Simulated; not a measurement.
# Trial structures of HfAl3N4: starts and ends

Level of theory: DFT PBE, scalar-relativistic, plane waves, PAW. All cells share a 420 eV cutoff and Γ-centred k meshes spaced at most about 0.3 Å⁻¹ (about 0.25 or finer for metals, 2π included). No spin polarisation in the final relaxations.

Each guess was relaxed in cell and atoms at zero pressure, within the symmetry of its start. Temperature and zero-point effects are left out. Coordination counts N atoms around Al and Hf (those within 1.25 times the shortest such distance or 1.15 times the sum of covalent radii). For orderings, «n of Z unlike» gives the unlike atoms among the Z nearest shared sites at the start, averaged over those sites.

```json
{"guess": "1", "made from": "Hf/Al on rock salt sites, 6.0 of 12 unlike", "start group": "Pm-3m", "V start (Å³/atom)": "13.5", "end group": "Pm-3m", "V end (Å³/atom)": "9.7", "coordination at the end": "Hf 6, Al 6", "gap on mesh (eV)": "0", "E over the lowest end (meV/atom)": "197"}
{"guess": "2", "made from": "Hf/Al on zinc blende sites, 4.0 of 12 unlike", "start group": "P-4m2", "V start (Å³/atom)": "13.5", "end group": "P-4m2", "V end (Å³/atom)": "11.8", "coordination at the end": "Hf 4, Al 4", "gap on mesh (eV)": "0", "E over the lowest end (meV/atom)": "0"}
{"guess": "3", "made from": "Hf/Al on rock salt sites, 4.0 of 12 unlike", "start group": "P4/mmm", "V start (Å³/atom)": "13.5", "end group": "?", "V end (Å³/atom)": "?", "coordination at the end": "?", "gap on mesh (eV)": "?", "E over the lowest end (meV/atom)": "?"}
{"guess": "4", "made from": "Hf/Al ordered on a cell of HfN", "start group": "P-6m2", "V start (Å³/atom)": "13.5", "end group": "P-6m2", "V end (Å³/atom)": "9.8", "coordination at the end": "Hf 6, Al 6", "gap on mesh (eV)": "0", "E over the lowest end (meV/atom)": "390"}
```

Guess 3 as it starts:

```cif
data_structure
_symmetry_space_group_name_H-M 'P 1'
_symmetry_Int_Tables_number 1
_cell_length_a 3.3636
_cell_length_b 3.3636
_cell_length_c 9.5137
_cell_angle_alpha 90.000
_cell_angle_beta 90.000
_cell_angle_gamma 90.000
_cell_volume 107.64
loop_
_atom_site_label
_atom_site_type_symbol
_atom_site_fract_x
_atom_site_fract_y
_atom_site_fract_z
_atom_site_occupancy
Hf1 Hf 0.50000 0.50000 0.50000 1
Al1 Al 0.00000 0.00000 0.75000 1
Al2 Al 0.50000 0.50000 0.00000 1
Al3 Al 0.00000 0.00000 0.25000 1
N1 N 0.00000 0.00000 0.00000 1
N2 N 0.50000 0.50000 0.25000 1
N3 N 0.00000 0.00000 0.50000 1
N4 N 0.50000 0.50000 0.75000 1
```

**Question.** Predict the end of this guess and its energy over the lowest end.

**Answer.** It ends in Hf and Al ordered on rock salt sites, space group P4/mmm (No. 123), with a = 3.015 Å, c = 8.470 Å, 9.6 Å³/atom and no gap. It lies 84 meV/atom over the lowest end, above guess 2 and below guess 1. Counting N atoms around Al and Hf, this end has Hf 6, Al 6 and the lowest (guess 2) has Hf 4, Al 4.

Space group P4/mmm (No. 123). a = 3.015 Å, b = 3.015 Å, c = 8.470 Å, α = 90.00°, β = 90.00°, γ = 90.00°
```
atom  site  symmetry       x       y       z
  Hf    1d     4/mmm  0.5000  0.5000  0.5000
  Al    2g       4mm  0.0000  0.0000  0.7656
  Al    1c     4/mmm  0.5000  0.5000  0.0000
   N    1a     4/mmm  0.0000  0.0000  0.0000
   N    2h       4mm  0.5000  0.5000  0.2319
   N    1b     4/mmm  0.0000  0.0000  0.5000
```

The zero of energy is the elements' standard structures at the same level (N₂ as a molecule); no fitted shifts are applied.

**Question.** Is the lowest end bound against the elements?

**Answer.** Yes: its formation energy is −1.18 eV/atom. A negative formation energy is needed for stability but isn't enough: competing phases decide.

These runs have no spin–orbit coupling, which can matter for Hf. Cells relaxed within their symmetry can be saddle points. A lower structure may well exist outside this small set. Some structure types and database cells were kept out of the candidates from the start, so a known form may be missing.

Timing: 4 of the runs behind this (PBE cell relaxation; inputs of 8 atoms) took 41 s to 1.8 min of wall time each, on one thread of Intel Xeon Platinum 8259CL (Skylake/Cascade Lake). Launch command: `dft run input.yaml --threads 1 --pin off --max-ram 2560MiB --backend cpu --events-out ev --progress --plain --runs-dir out`. The hosts were shared, so the times are rough. The program was a development build.
